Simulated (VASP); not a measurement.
# BAs: RPA energy

BAs, F-43m (no. 216), 2 atoms in the cell. PBE, RPA; PAW potentials As_GW, B_GW (PBE set).

Procedure: all-in-one.

## Input

INCAR.step1:
```
SYSTEM = BAs
ALGO = Normal
EDIFF = 1E-8
ENCUT = 400
GGA = PE
ISMEAR = 0
LASPH = .TRUE.
LCHARG = .FALSE.
LREAL = .FALSE.
LWAVE = .TRUE.
PREC = Accurate
SIGMA = 0.05
```

INCAR.step2:
```
SYSTEM = BAs
ALGO = G0W0R
EDIFF = 1E-8
ENCUT = 400
GGA = PE
ISMEAR = 0
LASPH = .TRUE.
LCHARG = .FALSE.
LFOCKSTD = .TRUE.
LOPTICS = .TRUE.
LREAL = .FALSE.
LSINGLES = .TRUE.
LWAVE = .FALSE.
MAXMEM = 3000
NATURALO = 2
NOMEGA = 12
PREC = Accurate
SIGMA = 0.05
```

KPOINTS:
```
k-points
0
Gamma
  3 3 3
```

POSCAR:
```
BAs
1.0
    0.0000000000      2.3885000000      2.3885000000
    2.3885000000      0.0000000000      2.3885000000
    2.3885000000      2.3885000000      0.0000000000
As B
1 1
Direct
    0.7500000000      0.7500000000      0.7500000000
    0.0000000000      0.0000000000      0.0000000000
```

Commands (each step's output is kept before the next begins):
```
cat potpaw_PBE.64/As_GW/POTCAR potpaw_PBE.64/B_GW/POTCAR > POTCAR
cp INCAR.step1 INCAR
mpirun -np 4 vasp_std > vasp.out
cp INCAR.step2 INCAR
mpirun -np 4 vasp_std > vasp.out
```

## Result

- RPA correlation energy, extrapolated (eV): -12.698
- Correlation energy at the largest cutoff (eV): -12.317
- Total energy with exact exchange and no correlation (eV): -19.249
- Total energy in the RPA (eV): -31.947
- Singles (eV): -0.380
- Renormalised singles (eV): -0.380
- GW singles (eV): -0.365

Correlation energy against the response cutoff (eV per cell); the program extrapolates from these:

| ENCUTGW (eV) | Correlation energy |
|---|---|
| 266.7 | -12.32 |
| 254 | -12.29 |
| 241.9 | -12.26 |
| 230.4 | -12.22 |
| 219.4 | -12.19 |
| 208.9 | -12.15 |
| 199 | -12.11 |
| 189.5 | -12.06 |

The starting orbitals have a gap of 1.24 eV on the mesh.

Limits: The cell's absolute correlation energy isn't converged; only differences at like settings carry meaning.

VASP 6.6.1 took 76 s on 4 cores (Intel Xeon 6975P-C (Granite Rapids)), a shared host.
